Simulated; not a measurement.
# Co (hcp): electronic structure

Aim: bands, density of states, charges and moments of Co (hcp) at its relaxed cell. Whether the element takes this structure at low temperature is a separate question.

Program: an electronic-structure code. Level of theory: DFT LDA, scalar-relativistic, plane waves, PAW. These are calculated values, not measurements.

**What was measured.**

A printed reference work, data compilation reports, for a bulk crystal of Co at 293.15 K: lattice constant a 2.5071 Å.

The results are compared with them further down.

### 1 The structure to begin with

Symmetry: P6_3/mmc, No. 194, hexagonal system. The conventional cell has a = 2.429 Å, b = 2.429 Å, c = 3.918 Å, α = 90.00°, β = 90.00°, γ = 120.00°. Co (site symmetry -6m2) has 12 Co at 2.41 to 2.43 Å as nearest neighbours.

Structure file:

```cif
data_structure
_symmetry_space_group_name_H-M 'P 1'
_symmetry_Int_Tables_number 1
_cell_length_a 2.4294
_cell_length_b 2.4294
_cell_length_c 3.9179
_cell_angle_alpha 90.000
_cell_angle_beta 90.000
_cell_angle_gamma 120.000
_cell_volume 20.03
loop_
_atom_site_label
_atom_site_type_symbol
_atom_site_fract_x
_atom_site_fract_y
_atom_site_fract_z
_atom_site_occupancy
Co1 Co 0.33333 0.66667 0.75000 1
Co2 Co 0.66667 0.33333 0.25000 1
```

Starting moments: Co 1.72 μB.

### 2 A single point with the electronic structure

File input.yaml:

```yaml
crystal:
  lattice:
    - [2.4294441922, 0.0, 0.0]
    - [-1.2147220961, 2.1039603875, 0.0]
    - [0.0, 0.0, 3.9179299248]
  atoms:
    - { symbol: Co, position: [0.3333333333, 0.6666666667, 0.75], spin: 1.72 }
    - { symbol: Co, position: [0.6666666667, 0.3333333333, 0.25], spin: 1.72 }
basis:
  ecutwfc: 420
  ecutrho_ratio: 4
kpoints:
  mp_grid: { grid: [20, 20, 12] }
  band_path:
    path:
      - [[0.0, 0.0, 0.0], [0.5, 0.0, 0.0], [0.33333333, 0.33333333, 0.0], [0.0, 0.0, 0.0], [0.0, 0.0, 0.5], [0.5, 0.0, 0.5], [0.33333333, 0.33333333, 0.5], [0.0, 0.0, 0.5]]
      - [[0.5, 0.0, 0.5], [0.5, 0.0, 0.0]]
      - [[0.33333333, 0.33333333, 0.5], [0.33333333, 0.33333333, 0.0]]
    npoints: 14
hamiltonian:
  xc: lda
scf:
  occupations: { method: gaussian, width: 0.05 }
  lower_state_search: "off"
output:
  forces: true
  stress: true
  eigenvalues: true
  populations: true
  dos: { projected: true, de: 0.02, nscf_kmesh: { grid: [30, 30, 18] } }
  bader: true
magnetization:
  spin_polarized: true
checkpoint:
  read: start.run
  write: ck
  compress: false
  write_wavefunctions: false
  write_every: 100000
```

start.run is the folder with the converged state of an earlier run on this cell.

The log of the run:

```text
Warning: RAYON_NUM_THREADS=4 ignored (pool sized by the plan → 4); use --threads N
Engine: dft, x86_64-unknown-linux-gnu
Pseudopotentials: kind: paw
Pseudopotential: Co, paw, valence charge 17, recommended cutoff 420 eV (normal), Co.paw
Functional definition: SPW92
  exchange = slater_x
  correlation = pw_c
Crystal: 2 atoms, lattice volume = 20.026 Å³
Basis set: ecut = 420 eV, 391 PW (Γ)
Bands: 23, of which v1, the nominal top of the filled ones, is band 17 counted from 1 (16 counted from 0)
Symmetry: 24 space group operations
Space group: P63/mmc (ITA 194), of the structure as read, at distance tolerance 2.7e-5 Å
Magnetic group: BNS 194.263 (UNI 1493), of the structure as read, at distance tolerance 2.7e-5 Å
k-points: 308 of 4800
Non-local potential: Co, projectors of the file, l = 0: 3, l = 1: 2, l = 2: 3, l = 3: 1
PAW form: soft (Blöchl's): semilocal exchange-correlation on the pseudo side does not see the compensation charge
PAW frozen core: Co, regenerated for the run's functional, and the local potential with it (the file was generated under x = pbe(κ = 0.804, μ = 0.2195149727645171), c = pbe(β = 0.06672455060314922))
PAW one-centre angular grid: Co, 590 points (default); XC on 64 Gauss nodes
Initial density: read from a saved state, or passed on in memory by an earlier SCF of this step, an earlier step, the calling program or the single point that the run made first
Starting moments: Σ|m| = 3.44 μB on 2 of 2 sites; this step starts from the density that it was given
Initial wavefunctions: pseudopotential atomic-orbital guess
Functional: x = slater, c = lda
iter 1 solved again at ethr=3.39e-9 eV; its pass at ethr=3.10e-3 eV (dr2=1.15e-6 eV) is discarded
SCF iter   1: F=—  HF=-10125.536442 eV  |F-HF|=—  |Δ(HF+E_count)|=         —  Δρ=6.62e-7 (↑6.62e-7 ↓4.21e-7)  dr2=1.25e-10  dr2_m=2.93e-12  M=3.043 μB ∫|m|=3.232 μB  β_m=0.30  ethr=3.39e-9  ⟨swp⟩=4.1  Hψ=104988  notcnv=0
preconditioner: auto → none  [metal: Δε(μ)=0.005 eV  Ē_g=10.157 eV  σ=0.050 eV  W_gap=0.06  n_scr=2 (ndim 8)  ℏωp=35.2 eV  f_vac=0.000  D(μ)=1.36/eV (n_scr^D=22)]
SCF iter   2: F=-10125.536442 eV  HF=-10125.536442 eV  |F-HF|=6.73e-11  |Δ(HF+E_count)|=   5.82e-9  Δρ=4.06e-7 (↑3.70e-7 ↓4.06e-7)  dr2=7.10e-11  dr2_m=1.84e-13  M=3.043 μB ∫|m|=3.232 μB  ethr=1.00e-12  ⟨swp⟩=5.3  Hψ=47467  notcnv=0
SCF 1 converged in 2 iterations: F = -10125.536442 eV  dr2 = 7.10e-11
NSCF: frozen V_eff on 129 k-points
NSCF: frozen V_eff on 910 k-points
SCF converged after 2 iterations
Magnetization: 3.0425 μB (18.5213 up, 15.4787 down)
Absolute magnetization: 3.2324 μB (∫|ρ↑−ρ↓|, with the PAW one-centre terms)
Spin contamination: 0.0305 ħ² per cell (⟨S²⟩ above its minimum at these occupations)
Per-site moments (μB) at R_I (Å): [(1.5652774919022394, 0.9938548201361995), (1.5652774919022394, 0.9938548201361995)]
Free energy (F): -10125.536442 eV
Harris-Foulkes:  -10125.536442 eV  (|F-HF|=6.73e-11)
Internal energy: -10125.534742 eV  (E = F + TS)
E sigma→0 (E₀):  -10125.535592 eV
Entropy (-TS):   -0.001700 eV (-0.850 meV/atom)
Fermi energy:    20.079319 eV
--- Per-component energies (eV) ---
  E_band       = -434.430101
  E_kinetic    = 912.850638
  E_local      = -5443.364053  (includes V_loc(G=0)·N_el)
  E_nonlocal   = 918.569359
  E_hartree    = 2284.040829
  E_xc         = -317.050849
  E_vxc        = -411.625943  (∫ρ·V_xc dr)
  E_paw        = -2905.241471  (= ΣΔE_a)
  E_vpaw       = -978.942645  (= ΣTr[D̂ρ^β])
  E_aug_tail   = 0.000067  (compensation charges beyond the density's cutoff)
  E_ewald      = -5576.175764
  E_core_change = 0.836501  (= ΣΔE_core)
  E_smearing   = -0.001700  (= −TS)
  E_closure    = -0.000000  (closes the sum)
  Σ components = -10125.536442   (vs F -10125.536442, Δ=0.00e0)
--- Forces (eV/Å), atoms counted from 1 ---
  atom   1  Co    -0.00000000     0.00000000     0.00000000
  atom   2  Co     0.00000000    -0.00000000     0.00000000
  max |Σ_I F_I| component: 9.25e-18 eV/Å
--- Stress (GPa, compression-positive) ---
        0.005250      -0.000000       0.000000
       -0.000000       0.005250       0.000000
        0.000000       0.000000       0.008049
  P = ⅓ Tr σ = 0.0062 GPa (0.062 kbar)
--- Band table (eV; the first three rows and the last of 616) ---
  k-point 0 ↑: bands = ["-75.1011", "-75.0159", "-38.9584", "-38.5729", "-38.5729", "-38.5075", "-38.5075", "-38.5031", "10.5841", "14.5552", "17.4594", "17.4724", "17.4724", "17.8428", "17.8428", "18.2430", "18.2430", "19.5342", "19.5342", "19.9137", "27.2260", "42.5067", "45.5696"]
  k-point 1 ↑: bands = ["-75.0997", "-75.0174", "-38.9508", "-38.5718", "-38.5718", "-38.5110", "-38.5087", "-38.5087", "10.6593", "14.5430", "17.4374", "17.4480", "17.4480", "17.8196", "17.8196", "18.2969", "18.2969", "19.5308", "19.5308", "19.6251", "27.6542", "42.4738", "45.6194"]
  k-point 2 ↑: bands = ["-75.0954", "-75.0216", "-38.9285", "-38.5686", "-38.5686", "-38.5342", "-38.5119", "-38.5119", "10.8827", "14.4915", "17.3749", "17.3965", "17.3965", "17.7555", "17.7555", "18.4349", "18.4349", "18.9412", "19.5166", "19.5166", "28.7690", "42.3400", "44.3305"]
  k-point 307 ↓: bands = ["-73.1461", "-73.1461", "-37.0840", "-37.0840", "-36.9752", "-36.9752", "-36.7831", "-36.7831", "16.9931", "16.9931", "17.4022", "17.4022", "18.1569", "18.1569", "19.8172", "19.8172", "21.2513", "21.2513", "26.7121", "26.7121", "28.9454", "28.9454", "31.3036"]
--- Löwdin populations: 2 sites ---
  site symbol       q [e]    m [muB]
     0     Co     16.7923     1.5652
     1     Co     16.7923     1.5652
  spilling = 0.012215 (of n_electrons = 34.000000)
--- Bader charges: 2 sites ---
  site symbol  charge [e]  shift [e]    m [muB]
     0     Co      0.0000     0.0000     1.5213
     1     Co      0.0000     0.0000     1.5213
  estimated error of the sums over rays = 2.6e-5 e
```

Run time: 15 s. Hardware: 4 threads of an x86-64 CPU, shared host; peak memory 0.7 GiB.

This gives: volume 10.013 Å³/atom, pressure 0.01 GPa, a metal on this mesh, moments in the atoms' spheres Co 1.57 μB.

From the band file, the three levels under and over the Fermi level at the path's corners (eV, zero at the Fermi level):

| point | filled | empty |
| --- | --- | --- |
| Γ ↑ | -0.55 -0.55 -0.17 |  |
| M ↑ | -0.41 -0.27 -0.23 | 1.61 3.76 |
| K ↑ | -0.68 -0.68 -0.52 | 4.87 5.79 5.79 |
| A ↑ | -0.91 -0.91 -0.91 |  |
| L ↑ | -0.90 -0.30 -0.30 | 1.71 1.71 |
| H ↑ | -1.79 -0.50 -0.50 | 6.14 6.14 |
| Γ ↓ | -0.73 -0.27 -0.27 | 0.01 1.13 1.13 |
| M ↓ | -1.34 -1.19 -0.73 | 1.27 1.43 1.47 |
| K ↓ | -1.58 -1.58 -0.40 | 0.98 0.98 1.16 |
| A ↓ | -1.23 -1.23 -1.23 | 0.74 0.74 0.74 |
| L ↓ | -2.70 -0.14 -0.14 | 0.29 0.29 1.39 |
| H ↓ | -1.92 -0.27 -0.27 | 1.17 1.17 6.89 |

Empty levels over 7.0 eV, where the set of bands solved is no longer complete, are left out.

Bands that cross the Fermi level on the path (counted from 0), with the number of crossings: 18 ↑: 4, 19 ↑: 4, 13 ↓: 2, 14 ↓: 3, 15 ↓: 5, 16 ↓: 3, 17 ↓: 6.

States per cell in windows of 1 eV (zero at the Fermi level), total and by projection:

| from | to | up | down | Co 3d | Co 4s |
| --- | --- | --- | --- | --- | --- |
| -7 | -6 | 0.17 | 0.14 | 0.04 | 0.26 |
| -6 | -5 | 0.63 | 0.22 | 0.45 | 0.39 |
| -5 | -4 | 1.45 | 0.61 | 1.66 | 0.36 |
| -4 | -3 | 1.51 | 1.17 | 2.42 | 0.18 |
| -3 | -2 | 2.54 | 1.47 | 3.75 | 0.13 |
| -2 | -1 | 1.67 | 1.70 | 3.19 | 0.08 |
| -1 | 0 | 2.34 | 1.96 | 4.12 | 0.09 |
| 0 | 1 | 0.30 | 1.46 | 1.60 | 0.11 |
| 1 | 2 | 0.28 | 1.83 | 1.88 | 0.16 |
| 2 | 3 | 0.23 | 0.35 | 0.27 | 0.18 |
| 3 | 4 | 0.22 | 0.27 | 0.15 | 0.16 |
| 4 | 5 | 0.21 | 0.23 | 0.10 | 0.14 |
| 5 | 6 | 0.16 | 0.21 | 0.06 | 0.10 |

The projection uses the shells of the potentials' files: it has no valence p orbitals on Co, so such weight is missing from the shares.

Spin moments on the atoms, as numbers (put along z; the direction is arbitrary without spin–orbit coupling):

| atom | x (μB) | y (μB) | z (μB) |
| --- | --- | --- | --- |
| Co1 | 0.00 | 0.00 | 1.57 |
| Co2 | 0.00 | 0.00 | 1.57 |

### 3 Outcome

| quantity | value |
| --- | --- |
| pressure | 0.01 GPa |
| gap | none (metal) |
| states at the Fermi level | about 2.7 (mean within 0.5 eV; 1.6 at the level itself) per eV per cell |
| spin moments in spheres | Co 1.57 μB |

In words: Only this one magnetic order is considered here. There is no gap at this level of theory. Against the measured lattice constant a of Co, 2.5071 Å (293.15 K; a printed reference work, data compilation), the calculated 2.429 Å is off by -3.1 %. The calculation is for 0 K without zero-point motion.
